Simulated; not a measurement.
An input:

```yaml
crystal:
  lattice:
    - [14.0, 0.0, 0.0]
    - [0.0, 14.4, 0.0]
    - [0.0, 0.0, 14.8]
  atoms:
    - { symbol: Re, position: [0.5, 0.5, 0.5], spin: 3.0 }
  symmetry: { detect: false, time_reversal: true }
hamiltonian:
  xc: pbesol
  pseudopotentials:
    kind: paw
    paw:
      Re: "pseudopotentials/Re.paw"
basis:
  ecutwfc: 420
  fft_grid_basis: typed
kpoints:
  mp_grid: { grid: [1, 1, 1], shift: [0, 0, 0] }
magnetization:
  spin_polarized: true
scf:
  occupations: { method: fermi_dirac, width: 0.01 }
```

and its output:

```
Warning: the record states the generating functional pbe (its physics header spells it `PBE`), which answers neither for hamiltonian.xc's functional nor for the pbesol family's — results may be inconsistent (PPs are generated against a specific XC)
Engine: dft, x86_64-unknown-linux-gnu
Pseudopotentials: kind: paw
Pseudopotential: Re, paw, valence charge 15, recommended cutoff 420 eV (normal) 
Functional definition: PBEsol
  exchange = pbesol_x
  correlation = pbesol_c
Crystal: 1 atoms, lattice volume = 2983.680 Å³
Basis set: ecut = 420 eV, 58327 PW (Γ)
Bands: 13, of which v1, the nominal top of the filled ones, is band 8 counted from 1 (7 counted from 0)
Symmetry: 1 space group operations
k-points: 1
Non-local potential: Re, projectors of the file, l = 0: 3, l = 1: 2, l = 2: 2, l = 3: 1
PAW form: soft (Blöchl's): semilocal exchange-correlation on the pseudo side does not see the compensation charge
PAW frozen core: Re, regenerated for the run's functional, and the local potential with it (the file was generated under x = pbe(κ = 0.804, μ = 0.2195149727645171), c = pbe(β = 0.06672455060314922))
PAW one-centre angular grid: Re, 590 points (default); XC on 64 Gauss nodes
Initial density: superposition of atomic densities (neutral atoms: chi_scale 0, normalization atom)
Starting moments: Σ|m| = 3 μB on 1 of 1 site
Initial wavefunctions: pseudopotential atomic-orbital guess
Functional: x = pbesol(κ = 0.804, μ = 0.12345679012345678), c = pbesol(β = 0.046)
iter 1 solved again at ethr=1.03e-4 eV; its pass at ethr=3.10e-3 eV (dr2=1.54e-2 eV) is discarded
SCF iter   1: F=—  HF=-10728.684146 eV  |F-HF|=—  |Δ(HF+E_count)|=         —  Δρ=6.12e-3 (↑6.12e-3 ↓5.67e-3)  dr2=1.66e-2  dr2_m=9.51e-1  M=5.000 μB ∫|m|=5.004 μB  β_m=0.30  ethr=1.03e-4  ⟨swp⟩=2.0  Hψ=208  notcnv=0
Mixer restart at iter 1: flushing history
spin=Collinear: Resta preconditioning applied to the charge; magnetization (m = ρ↑ − ρ↓) channel mixes plain (no charge-response kernel on spin).
SCF iter   2: F=—  HF=-10728.545966 eV  |F-HF|=—  |Δ(HF+E_count)|=   1.38e-1  Δρ=4.26e-3 (↑4.26e-3 ↓4.00e-3)  dr2=5.41e-3  dr2_m=4.67e-1  M=5.000 μB ∫|m|=5.007 μB  β_m=0.65  ethr=1.03e-4  ⟨swp⟩=3.5  Hψ=58  notcnv=0
SCF iter   3: F=—  HF=-10728.432052 eV  |F-HF|=—  |Δ(HF+E_count)|=   1.14e-1  Δρ=1.32e-4 (↑1.32e-4 ↓1.29e-4)  dr2=3.81e-4  dr2_m=3.84e-4  M=5.000 μB ∫|m|=5.024 μB  β_m=0.65  ethr=3.61e-5  ⟨swp⟩=4.0  Hψ=75  notcnv=0
SCF iter   4: F=—  HF=-10728.433046 eV  |F-HF|=—  |Δ(HF+E_count)|=   9.94e-4  Δρ=5.23e-5 (↑5.23e-5 ↓4.30e-5)  dr2=4.54e-5  dr2_m=5.72e-5  M=5.000 μB ∫|m|=5.026 μB  β_m=0.76  ethr=2.54e-6  ⟨swp⟩=2.0  Hψ=45  notcnv=0
SCF iter   5: F=—  HF=-10728.433156 eV  |F-HF|=—  |Δ(HF+E_count)|=   1.10e-4  Δρ=1.41e-5 (↑1.41e-5 ↓1.14e-5)  dr2=8.64e-6  dr2_m=3.05e-6  M=5.000 μB ∫|m|=5.026 μB  β_m=0.75  ethr=3.03e-7  ⟨swp⟩=2.0  Hψ=41  notcnv=0
SCF iter   6: F=—  HF=-10728.433173 eV  |F-HF|=—  |Δ(HF+E_count)|=   1.65e-5  Δρ=1.41e-6 (↑1.41e-6 ↓8.19e-7)  dr2=4.00e-8  dr2_m=2.81e-8  M=5.000 μB ∫|m|=5.026 μB  β_m=0.83  ethr=5.76e-8  ⟨swp⟩=2.0  Hψ=36  notcnv=0
SCF iter   7: F=—  HF=-10728.433173 eV  |F-HF|=—  |Δ(HF+E_count)|=   1.80e-7  Δρ=3.01e-7 (↑3.01e-7 ↓1.61e-7)  dr2=1.29e-8  dr2_m=5.79e-10  M=5.000 μB ∫|m|=5.026 μB  β_m=0.70  ethr=2.67e-10  ⟨swp⟩=3.0  Hψ=42  notcnv=0
SCF iter   8: F=-10728.433173 eV  HF=-10728.433173 eV  |F-HF|=5.46e-11  |Δ(HF+E_count)|=   1.96e-9  Δρ=1.36e-7 (↑1.36e-7 ↓3.87e-8)  dr2=4.93e-10  dr2_m=1.63e-10  M=5.000 μB ∫|m|=5.026 μB  ethr=8.63e-11  ⟨swp⟩=1.0  Hψ=67  notcnv=0
SCF 1 converged in 8 iterations: F = -10728.433173 eV  dr2 = 4.93e-10
iteration 8: the least curvature of the free energy that was read at this close is 0.482 (0.685 in the run's own bands): not negative
SCF converged after 8 iterations
Magnetization: 5.0000 μB (10.0000 up, 5.0000 down)
Absolute magnetization: 5.0263 μB (∫|ρ↑−ρ↓|, with the PAW one-centre terms)
Spin contamination: 0.0145 ħ² per cell (⟨S²⟩ above its minimum at these occupations)
Per-site moments (μB) at R_I (Å): [(5.000041332919611, 5.775)]
Free energy (F): -10728.433173 eV
Harris-Foulkes:  -10728.433173 eV  (|F-HF|=5.46e-11)
Internal energy: -10728.433173 eV  (E = F + TS)
E sigma→0 (E₀):  -10728.433173 eV
Fermi energy:    -4.007499 eV
--- Per-component energies (eV) ---
  E_band       = -489.490207
  E_kinetic    = 527.849900
  E_local      = -3509.558768  (includes V_loc(G=0)·N_el)
  E_nonlocal   = 62.076735
  E_hartree    = 1435.945067
  E_xc         = -391.728757
  E_vxc        = -291.771372  (∫ρ·V_xc dr)
  E_paw        = -8534.230729  (= ΣΔE_a)
  E_vpaw       = -149.976467  (= ΣTr[D̂ρ^β])
  E_aug_tail   = -0.000078  (compensation charges beyond the density's cutoff)
  E_ewald      = -319.019804
  E_core_change = 0.233262  (= ΣΔE_core)
  E_smearing   = -0.000000  (= −TS)
  E_closure    = 0.000000  (closes the sum)
  Σ components = -10728.433173   (vs F -10728.433173, Δ=0.00e0)
--- Band table (eV) ---
  k-point 0 ↑: bands = ["-85.5118", "-47.6055", "-47.6055", "-47.6055", "-6.4524", "-6.2725", "-6.2725", "-6.2725", "-6.2724", "-6.2724", "-1.3896", "-1.3892", "-1.3885"]
  k-point 0 ↓: bands = ["-83.5554", "-45.0376", "-45.0376", "-45.0376", "-4.6790", "-3.3199", "-3.3199", "-3.3199", "-3.3199", "-3.3198", "-0.7317", "-0.7298", "-0.7274"]
```

Run time: the run behind this took 23 s on 2 threads (processor not recorded). The program was a development build.
